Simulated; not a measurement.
**Si(111) with SiHF2 on 25 % of the top atoms and H on the rest: bands and core levels**

Aim: core-level components, unfolded bands and work function of Si(111) with SiHF2 on 25 % of the top atoms and H on the rest.

Main program and level: unnamed code; DFT, PBE, plane-wave PAW, scalar-relativistic; PAW set soft_1.

## 1. Starting point

The cell holds 35 atoms: 2 F, 8 H and 25 Si. Its edges and angles: a = 7.679 Å, b = 7.679 Å, c = 25.218 Å, α = 90.0°, β = 90.0°, γ = 60.0°. It derives from Si. How the cell was made: terminated face; group: SiHF2; share of top atoms: 0.25; rest: H; oxygen in back bonds: 0; lower face: H. Regions: ad, 7 atoms (1 Si, 2 F and 4 H); L1, 4 atoms (4 Si); L2, 4 atoms (4 Si); L3, 4 atoms (4 Si); mid, 4 atoms (4 Si); rest, 12 atoms (8 Si and 4 H). Vacuum lies along c.

## 2. Relaxation

The cut or typed positions aren't at rest, and spectra shift with geometry, so the relaxation comes first. 12 atoms are held to stand for the bulk. A dipole correction cancels the field between unlike faces.

File input.yaml:

```yaml
crystal:
  lattice:
    - [7.6791796437, 0.0, 0.0]
    - [3.8395898218, 6.6503646517, 0.0]
    - [0.0, 0.0, 25.2181769138]
  atoms:
    - { symbol: F, position: [4.4819e-05, 0.196456907, 0.722422441] }
    - { symbol: F, position: [0.803498829, 4.3708e-05, 0.722422441] }
    - { symbol: H, position: [0.18295153, 0.817008802, 0.720965555] }
    - { symbol: Si, position: [0.0, 0.0, 0.701231377] }
    - { symbol: H, position: [0.5, 0.0, 0.669508227] }
    - { symbol: H, position: [0.0, 0.5, 0.669508227] }
    - { symbol: H, position: [0.5, 0.5, 0.669508227] }
    - { symbol: Si, position: [0.0, 0.0, 0.615182333] }
    - { symbol: Si, position: [0.5, 0.0, 0.615182333] }
    - { symbol: Si, position: [0.0, 0.5, 0.615182333] }
    - { symbol: Si, position: [0.5, 0.5, 0.615182333] }
    - { symbol: Si, position: [0.833333333, 0.333333333, 0.584103441] }
    - { symbol: Si, position: [0.333333333, 0.333333333, 0.584103441] }
    - { symbol: Si, position: [0.833333333, 0.833333333, 0.584103441] }
    - { symbol: Si, position: [0.333333333, 0.833333333, 0.584103441] }
    - { symbol: Si, position: [0.833333333, 0.333333333, 0.490866766] }
    - { symbol: Si, position: [0.333333333, 0.333333333, 0.490866766] }
    - { symbol: Si, position: [0.833333333, 0.833333333, 0.490866766] }
    - { symbol: Si, position: [0.333333333, 0.833333333, 0.490866766] }
    - { symbol: Si, position: [0.166666667, 0.166666667, 0.459787874] }
    - { symbol: Si, position: [0.666666667, 0.166666667, 0.459787874] }
    - { symbol: Si, position: [0.166666667, 0.666666667, 0.459787874] }
    - { symbol: Si, position: [0.666666667, 0.666666667, 0.459787874] }
    - { symbol: Si, position: [0.166666667, 0.166666667, 0.366551199] }
    - { symbol: Si, position: [0.666666667, 0.166666667, 0.366551199] }
    - { symbol: Si, position: [0.166666667, 0.666666667, 0.366551199] }
    - { symbol: Si, position: [0.666666667, 0.666666667, 0.366551199] }
    - { symbol: Si, position: [0.0, 0.0, 0.335472307] }
    - { symbol: Si, position: [0.5, 0.0, 0.335472307] }
    - { symbol: Si, position: [0.0, 0.5, 0.335472307] }
    - { symbol: Si, position: [0.5, 0.5, 0.335472307] }
    - { symbol: H, position: [0.0, 0.0, 0.277577559] }
    - { symbol: H, position: [0.5, 0.0, 0.277577559] }
    - { symbol: H, position: [0.0, 0.5, 0.277577559] }
    - { symbol: H, position: [0.5, 0.5, 0.277577559] }
kpoints:
  mp_grid: { grid: [3, 3, 1] }
scf:
  occupations: { method: fermi_dirac, width: 0.02 }
  n_extra_bands: 25
hamiltonian:
  xc: pbe
  pseudopotentials: { kind: paw, paw: { folder: soft_1 } }
output:
  forces: true
  write_potential: true
  volumetric_format: []
efield:
  axis: 3
  dipole_correction: true
relax:
  f_tol: 0.03
  max_steps: 70
  constraints: [{ sites: [23, 24, 25, 26, 27, 28, 29, 30, 31, 32, 33, 34] }]
```

Launch:

```bash
> dft run input.yaml --threads 8 --pin off --max-ram 22528MiB --backend cpu --events-out ev --progress --plain --runs-dir out
```

Numbers of over 12 decimals in the logs are rounded to 6 here.

Log:

```text
scf.n_extra_bands = 25 over 61 filled bands (N_el = 122.0): the run solves 86 bands
Engine: dft, x86_64-unknown-linux-gnu
Pseudopotentials: kind: paw
Pseudopotential: F, paw, valence charge 7, recommended cutoff 420 eV (normal), soft_1/F.paw
Pseudopotential: H, paw, valence charge 1, recommended cutoff 420 eV (normal), soft_1/H.paw
Pseudopotential: Si, paw, valence charge 4, recommended cutoff 420 eV (normal), soft_1/Si.paw
Functional definition: PBE
  parameter kappa = 0.804
  parameter beta = 0.066725
  exchange = pbe_x(kappa = kappa, mu = beta*pi^2/3)
  correlation = pbe_c(beta = beta)
Crystal: 35 atoms, lattice volume = 1287.876 Å³
Basis set: ecut = 420 eV, 25063 PW (Γ), exchange–correlation on 108×108×360 points (8 copies of the dense FFT grid, shifted against one another)
Bands: 86, of which v1, the nominal top of the filled ones, is band 61 counted from 1 (60 counted from 0)
Symmetry: 1 space group operations
Space group: P1 (ITA 1), of the structure as read, at distance tolerance 1.1e-4 Å
k-points: 5 of 9 (time reversal used)
Non-local potential: F, projectors of the file, l = 0: 2, l = 1: 2, l = 2: 1
Non-local potential: H, projectors of the file, l = 0: 2, l = 1: 1
Non-local potential: Si, projectors of the file, l = 0: 2, l = 1: 2, l = 2: 1
PAW form: soft (Blöchl's): semilocal exchange-correlation on the pseudo side does not see the compensation charge
PAW one-centre angular grid: F, 110 points (default); XC on 64 Gauss nodes
PAW one-centre angular grid: H, 110 points (default); XC on 64 Gauss nodes
PAW one-centre angular grid: Si, 110 points (default); XC on 64 Gauss nodes
Initial density: superposition of atomic densities (neutral atoms: chi_scale 0, normalization atom)
Initial wavefunctions: pseudopotential atomic-orbital guess
Functional: x = pbe(κ = 0.804, μ = 0.219515), c = pbe(β = 0.066725)
SCF iter   1: F=—  HF=-17645.553596 eV  |F-HF|=—  |Δ(HF+E_count)|=         —  Δρ=4.40e-2  dr2=2.13e1  ethr=3.10e-3  p=0.000 e·Å  D=1.18e-6 V/Å  ΔV_dip=-0.00 eV  dr2_dipole=1.13e-2  V_vac-E_F(+/−)=6.33/6.33 eV  ⟨swp⟩=10.0  Hψ=2793  notcnv=0  defer=23
efield: sawtooth ramp at fractional position 0.9500 (placed from the atoms, in the widest stretch of the axis that holds none; the zero of the levels goes with the place), width 0.1000; the density the first Hamiltonian is built on has a dipole p = 0.000 e·Å; the dipole correction subtracts the counter field D = 1.18e-6 V/Å, which shifts the + side's vacuum level by -0.00 eV against the − side's; the planar-averaged density in the ramp window peaks in size at 1.8e-6 e/Å³
preconditioner: auto → Resta (q_TF=auto, 1.842 Å⁻¹)  ε∞=2.7  [insulator: Δε(μ)=1.436 eV  Ē_g=8.518 eV  σ=0.020 eV  W_gap=1.00  n_scr=134 (ndim 8)  ℏωp=11.2 eV  f_vac=0.475  D(μ)=0.00/eV (n_scr^D=0)  ε∞_Penn≈2.7  vacuum switching on, ρ_ref=5.3e-3 e/Å³]
SCF iter   2: F=—  HF=-17640.662716 eV  |F-HF|=—  |Δ(HF+E_count)|=    4.89e0  Δρ=2.11e-2  dr2=5.07e0  ethr=3.10e-3  p=-0.088 e·Å  D=-1.24e-2 V/Å  ΔV_dip=0.31 eV  dr2_dipole=6.91e-4  V_vac-E_F(+/−)=5.93/5.62 eV  ⟨swp⟩=3.0  Hψ=853  notcnv=0  defer=96
SCF iter   3: F=—  HF=-17639.619917 eV  |F-HF|=—  |Δ(HF+E_count)|=    1.04e0  Δρ=1.17e-2  dr2=1.24e0  ethr=3.10e-3  p=-0.052 e·Å  D=-7.34e-3 V/Å  ΔV_dip=0.19 eV  dr2_dipole=1.62e-2  V_vac-E_F(+/−)=4.72/4.53 eV  ⟨swp⟩=3.0  Hψ=852  notcnv=0  defer=96
SCF iter   4: F=—  HF=-17639.318971 eV  |F-HF|=—  |Δ(HF+E_count)|=   3.01e-1  Δρ=1.54e-3  dr2=3.71e-2  ethr=1.02e-3  p=-0.138 e·Å  D=-1.94e-2 V/Å  ΔV_dip=0.49 eV  dr2_dipole=4.46e-3  V_vac-E_F(+/−)=4.77/4.28 eV  ⟨swp⟩=3.0  Hψ=852  notcnv=0  defer=91
SCF iter   5: F=—  HF=-17639.342996 eV  |F-HF|=—  |Δ(HF+E_count)|=   2.40e-2  Δρ=6.93e-4  dr2=6.43e-2  ethr=3.04e-5  p=-0.042 e·Å  D=-5.87e-3 V/Å  ΔV_dip=0.15 eV  dr2_dipole=3.10e-2  V_vac-E_F(+/−)=4.47/4.32 eV  ⟨swp⟩=4.4  Hψ=823  notcnv=0  defer=86
SCF iter   6: F=—  HF=-17639.334757 eV  |F-HF|=—  |Δ(HF+E_count)|=   8.24e-3  Δρ=1.90e-4  dr2=6.15e-4  ethr=3.04e-5  p=-0.110 e·Å  D=-1.55e-2 V/Å  ΔV_dip=0.39 eV  dr2_dipole=5.00e-7  V_vac-E_F(+/−)=4.57/4.18 eV  ⟨swp⟩=4.8  Hψ=546  notcnv=0  defer=86
SCF iter   7: F=—  HF=-17639.334864 eV  |F-HF|=—  |Δ(HF+E_count)|=   1.06e-4  Δρ=7.39e-5  dr2=2.00e-4  ethr=5.04e-7  p=-0.111 e·Å  D=-1.56e-2 V/Å  ΔV_dip=0.39 eV  dr2_dipole=9.00e-7  V_vac-E_F(+/−)=4.57/4.17 eV  ⟨swp⟩=2.0  Hψ=733  notcnv=0  defer=86
SCF iter   8: F=—  HF=-17639.334858 eV  |F-HF|=—  |Δ(HF+E_count)|=   5.70e-6  Δρ=2.77e-5  dr2=3.99e-5  ethr=1.64e-7  p=-0.111 e·Å  D=-1.55e-2 V/Å  ΔV_dip=0.39 eV  dr2_dipole=8.12e-7  V_vac-E_F(+/−)=4.56/4.16 eV  ⟨swp⟩=2.0  Hψ=582  notcnv=0  defer=86
SCF iter   9: F=-17639.334855 eV  HF=-17639.334855 eV  |F-HF|=7.78e-8  |Δ(HF+E_count)|=   3.07e-6  Δρ=8.32e-6  dr2=1.09e-6  ethr=1.84e-8  p=-0.110 e·Å  D=-1.55e-2 V/Å  ΔV_dip=0.39 eV  dr2_dipole=1.26e-8  V_vac-E_F(+/−)=4.56/4.17 eV  ⟨swp⟩=13.0  Hψ=4162  notcnv=0
SCF 1 converged in 9 iterations: F = -17639.334855 eV  dr2 = 1.09e-6
  greatest PAW one-centre occupation: 0.932 electrons in one spin orbital (limit 2), on the F atom at site 0 (counted from 0), in its partial waves of l = 0
relax step   1: F+E_penalty+E_count = -17639.33485485 eV  Δ(F+E_penalty+E_count) = +0.000e0 eV  max|allowed force component| = 2.879e0 eV/Å  Δτ_max = 0.0000 Å  (9 SCF iters, dr2 threshold 2.25e-5 eV, accepted)
Initial density: handed on by an earlier stage of this run
Initial wavefunctions: those handed on with the density
iter 1 solved again at ethr=2.56e-4 eV; its pass at ethr=3.10e-3 eV (dr2=3.12e-1 eV) is discarded
SCF iter   1: F=—  HF=-17640.071500 eV  |F-HF|=—  |Δ(HF+E_count)|=         —  Δρ=6.05e-3  dr2=3.26e-1  ethr=2.56e-4  p=-0.110 e·Å  D=-1.55e-2 V/Å  ΔV_dip=0.39 eV  dr2_dipole=6.67e-4  V_vac-E_F(+/−)=4.54/4.15 eV  ⟨swp⟩=2.0  Hψ=1832  notcnv=0  defer=86
efield: sawtooth ramp at fractional position 0.9500 (handed on by an earlier solve), width 0.1000; the density the first Hamiltonian is built on has a dipole p = -0.110 e·Å; the dipole correction subtracts the counter field D = -1.55e-2 V/Å, which shifts the + side's vacuum level by +0.39 eV against the − side's; the planar-averaged density in the ramp window peaks in size at 2.4e-6 e/Å³
preconditioner: auto → Resta (q_TF=auto, 1.842 Å⁻¹)  ε∞=2.9  [insulator: Δε(μ)=1.105 eV  Ē_g=8.156 eV  σ=0.020 eV  W_gap=1.00  n_scr=134 (ndim 8)  ℏωp=11.2 eV  f_vac=0.498  D(μ)=0.00/eV (n_scr^D=0)  ε∞_Penn≈2.9  vacuum switching on, ρ_ref=4.8e-3 e/Å³]
[...]
SCF iter   6: F=—  HF=-17640.139345 eV  |F-HF|=—  |Δ(HF+E_count)|=   9.75e-7  Δρ=4.25e-6  dr2=2.39e-7  ethr=5.26e-9  p=-0.176 e·Å  D=-2.48e-2 V/Å  ΔV_dip=0.62 eV  dr2_dipole=1.41e-8  V_vac-E_F(+/−)=4.75/4.13 eV  ⟨swp⟩=2.0  Hψ=640  notcnv=0  defer=95
SCF iter   7: F=-17640.139345 eV  HF=-17640.139345 eV  |F-HF|=4.84e-9  |Δ(HF+E_count)|=   9.99e-8  Δρ=1.16e-6  dr2=2.04e-8  ethr=8.20e-11  p=-0.176 e·Å  D=-2.48e-2 V/Å  ΔV_dip=0.62 eV  dr2_dipole=1.61e-9  V_vac-E_F(+/−)=4.75/4.13 eV  ⟨swp⟩=11.0  Hψ=3153  notcnv=0
SCF 15 converged in 7 iterations: F = -17640.139345 eV  dr2 = 2.04e-8
relax step  15: F+E_penalty+E_count = -17640.13934482 eV  Δ(F+E_penalty+E_count) = -3.930e-4 eV  max|allowed force component| = 1.068e-2 eV/Å  Δτ_max = 0.0319 Å  (7 SCF iters, accepted)
NSCF: frozen V_eff on 5 k-points
the band table was solved once a step of the walk had ended and its energy, with any forces and stress, was formed, with the checks that follow a solve (3089 applications of the Hamiltonian). They found nothing against the state; the energy, forces and stress were not computed again (output.eigenvalues in the input reference)
WARN: The output density's exchange-correlation potential varies sharply where the density is thin. Do not read a vacuum level from v_tot or v_xc, or from such a field of the output density. On a cell that repeats whose density bears no net charge and no dipole along the vacuum's axis use v_es (v_loc + v_h of the components); under efield.dipole_correction with no amplitude use v_es + v_field, which holds any externa [...]
SCF converged after 7 iterations
Free energy (F): -17640.139345 eV
Harris-Foulkes:  -17640.139345 eV  (|F-HF|=4.84e-9)
Internal energy: -17640.139345 eV  (E = F + TS)
E sigma→0 (E₀):  -17640.139345 eV
Fermi energy:    0.121587 eV
Dipole field:    D = -0.024788 V/Å  (p = -0.176423 e·Å, saw-weighted, corrected)
Work function:   Φ+ = 4.7536 eV   Φ− = 4.1285 eV
Levels:          The Fermi level and band energies are counted from a zero that moves with the ramp; work functions are not
--- Per-component energies (eV) ---
  E_band       = -748.564702
  E_kinetic    = 1519.154518
  E_local      = -32647.330432  (includes V_loc(G=0)·N_el)
  E_nonlocal   = 748.306162
  E_hartree    = 15650.298765
  E_xc         = -1632.643053
  E_vxc        = -1477.307155  (∫ρ·V_xc dr)
  E_paw        = -13205.398556  (= ΣΔE_a)
  E_vpaw       = -193.013775  (= ΣTr[D̂ρ^β])
  E_aug_tail   = -0.005570  (compensation charges beyond the density's cutoff)
  E_efield     = 0.002187  (sawtooth field / dipole correction)
  E_vefield    = 1.037765  (∫n·V_field dr)
  E_ewald      = 11927.476635
  E_smearing   = -0.000000  (= −TS)
  E_closure    = 0.000000  (closes the sum)
  Σ components = -17640.139345   (vs F -17640.139345, Δ=0.00e0)
--- Forces (eV/Å), atoms counted from 1 ---
  atom   1  F     -0.00318300    -0.00453541    -0.00407202
  atom   2  F     -0.00300504     0.00196175    -0.00003819
  atom   3  H     -0.00094544     0.00402951    -0.00452045
  atom   4  Si     0.00598553     0.00086355     0.01067595
  atom   5  H     -0.00187718     0.00068287    -0.00337487
  atom   6  H     -0.00095026    -0.00208337    -0.00379194
  atom   7  H     -0.00018879    -0.00127593    -0.00246465
  atom   8  Si     0.00077883    -0.00218564    -0.00044814
  atom   9  Si    -0.00011011    -0.00099722     0.00320579
  atom  10  Si    -0.00006004     0.00110550     0.00309668
  atom  11  Si     0.00075650     0.00100279     0.00271581
  atom  12  Si     0.00013160    -0.00007673     0.00075747
  atom  13  Si    -0.00015545     0.00032741     0.00037552
  atom  14  Si     0.00077839     0.00001436    -0.00140295
  atom  15  Si     0.00006599     0.00056221    -0.00024106
  atom  16  Si     0.00039363     0.00108226     0.00053208
  atom  17  Si    -0.00005249    -0.00040297     0.00015185
  atom  18  Si    -0.00168941    -0.00041201    -0.00023093
  atom  19  Si     0.00016867    -0.00052840     0.00004426
  atom  20  Si    -0.00024755     0.00002286    -0.00029815
  atom  21  Si     0.00040578    -0.00046758     0.00057424
  atom  22  Si     0.00094644     0.00080079     0.00024479
  atom  23  Si     0.00083614     0.00019105    -0.00155260
  atom  24  Si    -0.00163713     0.00530663    -0.07313385
  atom  25  Si     0.00231039     0.00582698    -0.07365099
  atom  26  Si     0.00014542    -0.00477637    -0.08050078
  atom  27  Si     0.00045126    -0.00609447    -0.06778240
  atom  28  Si    -0.00001672    -0.00022395     0.85017941
  atom  29  Si    -0.00019289     0.00208737     0.85223058
  atom  30  Si     0.00230559    -0.00089128     0.84494477
  atom  31  Si    -0.00249618    -0.00108187     0.84497231
  atom  32  H      0.00003854    -0.00018750    -0.77380244
  atom  33  H      0.00015145    -0.00051174    -0.77392726
  atom  34  H     -0.00043762     0.00035572    -0.77470695
  atom  35  H      0.00059738     0.00051655    -0.77469631
  max |Σ_I F_I| component: 6.46e-5 eV/Å
--- Band table (eV; the first three rows and the last of 5) ---
  k-point 0: bands = [... 57 lower, -0.8893, -0.8885, -0.4424, -0.4421, 0.6905, 0.6932, 0.6976, 1.1688, ... 21 higher]
  k-point 1: bands = [... 57 lower, -1.5740, -1.4833, -1.3891, -0.8429, 0.8307, 1.4508, 1.4824, 1.5500, ... 21 higher]
  k-point 2: bands = [... 57 lower, -1.5674, -1.4829, -1.3880, -0.8424, 0.8331, 1.4462, 1.4902, 1.5353, ... 21 higher]
  k-point 4: bands = [... 57 lower, -2.3590, -1.6131, -1.5961, -1.4815, 1.9532, 1.9779, 2.0062, 2.1855, ... 21 higher]
--- Relaxed structure (15 steps of the walk, 13 accepted, 0 SCFs on fresh bases) ---
  F+E_penalty+E_count = -17640.13934482 eV   max|allowed force component| = 1.068e-2 eV/Å
  atoms:
    - { symbol: F, position: [0.108393, 0.116480, 0.731687] }
    - { symbol: F, position: [0.776232, 0.107883, 0.731829] }
    - { symbol: H, position: [0.108962, 0.791261, 0.735206] }
    - { symbol: Si, position: [0.00374927, -0.00640363, 0.709906] }
    - { symbol: H, position: [0.501024, -0.00186779, 0.675888] }
    - { symbol: H, position: [-0.000644662, 0.502213, 0.675908] }
    - { symbol: H, position: [0.498979, 0.501755, 0.675896] }
    - { symbol: Si, position: [0.000300453, -0.000461212, 0.616441] }
    - { symbol: Si, position: [0.500123, -0.000163911, 0.616366] }
    - { symbol: Si, position: [0.000310304, 0.500220, 0.616334] }
    - { symbol: Si, position: [0.499665, 0.500103, 0.616319] }
    - { symbol: Si, position: [0.833158, 0.333865, 0.585784] }
    - { symbol: Si, position: [0.333514, 0.333036, 0.585702] }
    - { symbol: Si, position: [0.833014, 0.833083, 0.585354] }
    - { symbol: Si, position: [0.334038, 0.833024, 0.585349] }
    - { symbol: Si, position: [0.833466, 0.333147, 0.491999] }
    - { symbol: Si, position: [0.333369, 0.333301, 0.492003] }
    - { symbol: Si, position: [0.833453, 0.833482, 0.491737] }
    - { symbol: Si, position: [0.333168, 0.833427, 0.491732] }
    - { symbol: Si, position: [0.166675, 0.166825, 0.460176] }
    - { symbol: Si, position: [0.666532, 0.166864, 0.460173] }
    - { symbol: Si, position: [0.166797, 0.666428, 0.460136] }
    - { symbol: Si, position: [0.666753, 0.666570, 0.460222] }
    - { symbol: Si, position: [0.166666667, 0.166666667, 0.366551] }
    - { symbol: Si, position: [0.666667, 0.166666667, 0.366551] }
    - { symbol: Si, position: [0.166667, 0.666666667, 0.366551] }
    - { symbol: Si, position: [0.666667, 0.666666667, 0.366551] }
    - { symbol: Si, position: [0.0, 0.0, 0.335472307] }
    - { symbol: Si, position: [0.500000, 0.0, 0.335472307] }
    - { symbol: Si, position: [-2.7755575615628914e-17, 0.5, 0.335472307] }
    - { symbol: Si, position: [0.500000, 0.5, 0.335472307] }
    - { symbol: H, position: [0.0, 0.0, 0.277578] }
    - { symbol: H, position: [0.500000, 0.0, 0.277578] }
    - { symbol: H, position: [-2.7755575615628914e-17, 0.5, 0.277578] }
    - { symbol: H, position: [0.500000, 0.5, 0.277578] }
```

Wall time 87 s (8 threads of AMD EPYC 7B13 (Zen 3), shared host); peak memory 2.8 GiB.

Step by step:

| step | energy less that of the first step (eV) | largest force component (eV/Å) |
| --- | --- | --- |
| 1 | 0.0000 | 2.8787 |
| 2 | -0.6601 | 1.0795 |
| 3 | -0.7501 | 0.6294 |
| 4 | -0.7837 | 0.1327 |
| 5 | -0.7922 | 0.0800 |
| 6 | -0.7976 | 0.0225 |
| 7 | -0.7955 | 0.3828 |
| 8 | -0.7997 | 0.0875 |
| 9 | -0.8006 | 0.1796 |
| 10 | -0.8021 | 0.1001 |
| 11 | -0.8034 | 0.0073 |
| 12 | -0.8034 | 0.0072 |
| 13 | -0.8041 | 0.0397 |
| 14 | -0.8041 | 0.0729 |
| 15 | -0.8045 | 0.0107 |

Relaxation steps 7, 14 were tried and not accepted.

The atoms that moved most (Å):

| atom | dx | dy | dz | length |
| --- | --- | --- | --- | --- |
| F1 | 0.525 | -0.532 | 0.234 | 0.783 |
| F2 | 0.205 | 0.717 | 0.237 | 0.783 |
| H3 | -0.667 | -0.171 | 0.359 | 0.777 |
| Si4 | 0.004 | -0.043 | 0.219 | 0.223 |
| H6 | 0.004 | 0.015 | 0.161 | 0.162 |
| H7 | -0.001 | 0.012 | 0.161 | 0.162 |
| H5 | 0.001 | -0.012 | 0.161 | 0.161 |
| Si12 | 0.001 | 0.004 | 0.042 | 0.043 |

This step gave:

| Item | Value |
| --- | --- |
| free energy | -17640.1393 eV |
| Fermi energy | 0.1216 eV |
| symmetry operations | 1 |
| gap on the k-mesh | 1.133 eV |
| ionisation potential, upper face | 5.317 eV |
| upper vacuum level less the lowest empty level (Kohn–Sham affinity) | 4.184 eV |
| ionisation potential, lower face | 4.692 eV |

The relaxation ends 23 meV an atom lower, with a largest force component of 0.011 eV/Å on the free atoms.

[end of part 1 of 4]

[Logs are printed without paths, hosts, clocks, repeated set-up lines and the standing remarks that a program may print on its own settings, such as how far it seeks lower states.]

[Hosts, paths, dates, database ids (printed as entryN), source tags and the programs' standing remarks are cut or masked in the printed files.]

[Maps of the electrostatic potential energy from the program leave out the sawtooth potential of an applied field or a dipole correction, so their vacuum need not be flat; work functions include it.]
